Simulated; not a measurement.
Two states of MnGa$_{2}$Co

```
Ga Mn Co
1.0
     4.09972    0.00000    0.00000
    -2.09155   -3.54498    0.00000
     0.00000    0.00000   19.54128
Ga Mn Co
2 1 1
Direct
  0.35067 0.56948 0.46753
  0.12527 0.96306 0.56502
  0.66745 0.34258 0.52172
  0.15571 0.01913 0.43498
```

The numbers come from plane-wave PAW DFT: r2SCAN, dipole correction along c, 500 eV, 5×5×1 (shifted by 0.5, 0, 0 steps) k points, fermi-dirac occupations (width 0.1 eV). Nothing was relaxed.

State A: Mn3 up, Co4 up (collinear spin). State B: no moments (no spin polarisation).

Task: Which state is lower, and how do they differ?

Result: State A is lower by 518.8 meV an atom at zero smearing; in free energy at this smearing B lies +496.1 meV an atom from A.

```
state  free energy (meV/atom)  largest moment in a small sphere (μB)  net moment (μB/cell)  gap on mesh (eV)  pressure (GPa)  largest force (eV/Å)
    A                     0.0                                   2.96                  4.54             metal             2.6                  5.17
    B                   496.1                                   0.00                  0.00             metal             0.4                  4.43
```

Origin: a slab in vacuum, so it need not be a known compound. Caveats: the exchange-correlation potential is rough where the density is thin; the k mesh is coarse if the cell is a metal; atoms or cell far from equilibrium; stress is the mean over slab and vacuum.

Time and hardware: of two timed runs behind this (inputs of 4 atoms), the shorter took 3.6 min of wall time and the longer 6.7 min, on one thread (processor not recorded). The program was a development build.
